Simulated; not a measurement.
This run works on a generated trial structure, not on a known crystal.

Input and command of a plane-wave DFT calculation:

```yaml
crystal:
  lattice:
    - [4.1989361159, 0.0, 0.0]
    - [0.0, 4.1989361159, 0.0]
    - [0.0, 0.0, 5.9588297857]
  atoms:
    - { symbol: Al, position: [0.5, 0.0, 0.7538094456] }
    - { symbol: Al, position: [0.5, 0.0, 0.2461905544] }
    - { symbol: Al, position: [0.0, 0.5, 0.7538094456] }
    - { symbol: Al, position: [0.0, 0.5, 0.2461905544] }
    - { symbol: Co, position: [0.0, 0.0, 0.0] }
    - { symbol: Ru, position: [0.0, 0.0, 0.5] }
    - { symbol: Ru, position: [0.5, 0.5, 0.5] }
    - { symbol: Ru, position: [0.5, 0.5, 0.0] }
basis:
  ecutwfc: 420
kpoints:
  mp_grid: { grid: [10, 10, 6] }
hamiltonian:
  xc: pbe
scf:
  occupations: { method: gaussian, width: 0.1 }
output:
  forces: true
  stress: true
  eigenvalues: true
relax:
  adjacent_minimum: "off"
  f_tol: 0.01
  max_steps: 80
  cell: { stress_tol: 0.05 }
```

```bash
dft run input.yaml --threads 1 --pin off --max-ram 2560MiB --backend cpu --events-out ev --progress --plain --runs-dir out
```

Processor: Intel(R) Xeon(R) Processor @ 2.50GHz (Skylake/Cascade Lake), 1 thread, on a host shared with other jobs.

Q: How long does it run, and how much memory does it take?

A: About 3.7 min, peak memory 0.62 GiB. It solves 47 bands at 84 k points (after reduction by symmetry) with about 1999 plane waves (on the last cell), in 27 SCF iterations over 4 ionic steps.
